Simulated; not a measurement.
Method: DFT PBE, scalar-relativistic, plane waves, PAW. Settings: cutoff 420 eV, Γ-centred meshes spaced at most about 0.3 Å⁻¹, and about 0.25 Å⁻¹ or finer for metals (2π included), Gaussian smearing. Spin is collinear in cells that carry moments; the others ran without spin or lost their moments.

These are static total energies at zero pressure.

Two relaxed structures of Hg₃PdBr₃Cl₂:

A. (parallel moments up to 0.7 μB)

Space group Pmmm (No. 47). a = 5.166 Å, b = 5.388 Å, c = 10.958 Å, α = 90.00°, β = 90.00°, γ = 90.00°
```csv
atom,site,symmetry,x,y,z
Hg,2q,mm2,0.0000,0.0000,0.2383
Hg,1c,mmm,0.0000,0.0000,0.5000
Pd,1f,mmm,0.5000,0.5000,0.0000
Br,2t,mm2,0.5000,0.5000,0.2181
Br,1g,mmm,0.0000,0.5000,0.5000
Cl,1d,mmm,0.5000,0.0000,0.5000
Cl,1a,mmm,0.0000,0.0000,0.0000
```

B. (no moments)

Space group P4/mmm (No. 123). a = 5.416 Å, b = 5.416 Å, c = 10.422 Å, α = 90.00°, β = 90.00°, γ = 90.00°
| atom | site | symmetry | x | y | z |
| --- | --- | --- | --- | --- | --- |
| Hg | 2f | mmm. | 0.0000 | 0.5000 | 0.0000 |
| Hg | 1d | 4/mmm | 0.5000 | 0.5000 | 0.5000 |
| Pd | 1a | 4/mmm | 0.0000 | 0.0000 | 0.0000 |
| Br | 2g | 4mm | 0.0000 | 0.0000 | 0.2378 |
| Br | 1b | 4/mmm | 0.0000 | 0.0000 | 0.5000 |
| Cl | 2h | 4mm | 0.5000 | 0.5000 | 0.7199 |

Question: Which placement of the atoms is lower in energy, and by how much?

Answer: B is lower, by 175 meV/atom. The two share one framework of sites and differ in which element sits where. A has space group Pmmm (No. 47), 33.9 Å³/atom and no gap on its mesh; B has space group P4/mmm (No. 123), 34.0 Å³/atom and no gap. Counting Br or Cl atoms around Hg and Pd (for each partner element, those within 1.25 times its shortest distance or 1.15 times the sum of covalent radii, where it is the nearest in units of that sum or under 1.3; the shortest distance is added where it is long for a bond; a slash parts the counts of unlike sites), A has Hg 1/4, Pd 2 and B has Hg 2/4 from 3.7 Å, Pd 2. Their magnetic states differ too. In A, Hg on a site of symmetry mm2 has 1 Cl at 2.61 Å and 1 Hg at 2.87 Å; Pd is surrounded by 2 Br at 2.39 Å; around Br on a site of symmetry mm2 lies 1 Pd at 2.39 Å; around Cl on its first site lie 2 Hg at 2.58 Å; 3 more sites not described. In B, around Hg on a site of symmetry mmm lie 2 Pd at 2.71 Å; Pd has 2 Br at 2.48 Å and 4 Hg at 2.71 Å; Br on a site of symmetry 4mm is surrounded by 1 Pd at 2.48 Å and 1 Br at 2.73 Å; around Cl lies 1 Hg at 2.29 Å; 2 more sites not described. Both come from invented guesses. The lowest form computed isn't among them: it has space group Pmm2 (No. 25), 33.8 Å³/atom and lies 15 meV/atom below the best shown.

These runs have no spin–orbit coupling, which can matter for Hg. In P4/mmm an odd number of electrons in the primitive cell allows no gap without spin; a larger cell or a magnetic state could open one. A magnetic state wasn't ruled out in cells without spin, among them P4/mmm. The magnetic state reached may not be the lowest. Cells relaxed within their symmetry can be saddle points.
